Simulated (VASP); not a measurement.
Here is a VASP 6.6.1 calculation.

File INCAR:

```
PREC = Accurate ; ENCUT = 520
EDIFF = 1E-6 ; ISMEAR = -1
SIGMA = 0.05 ; LREAL = F
LASPH = T ; NELM = 60
ALGO = Fast ; ISIF = 2
LWAVE = F ; LCHARG = F
GGA = PE ; NBANDS = 16
```

File KPOINTS:

```
regular mesh
0
Gamma
  12 12 12
```

POSCAR

```
MoP
1.0
    0.0000000000      2.4757756942      2.4757756942
    2.4757756942      0.0000000000      2.4757756942
    2.4757756942      2.4757756942      0.0000000000
Mo P
1 1
Direct
    0.0000000000      0.0000000000      0.0000000000
    0.5000000000      0.5000000000      0.5000000000
```

Potentials or basis: VASP PAW PBE potentials, release 64 (Mo_sv, P).

Command:

```sh
$ cat potpaw_PBE.64/Mo_sv/POTCAR potpaw_PBE.64/P/POTCAR > POTCAR
$ mpirun -np 1 vasp_std > vasp.out
```

Predict the pressure.

0.1 GPa.

Predict the band gap on the k mesh.

none (metal or under the smearing width).

Run time: the PBE single point behind this (2 atoms in its input) took 46 s of wall time on one MPI rank of AMD EPYC 7R13 (Zen 3). The host was shared with other jobs.
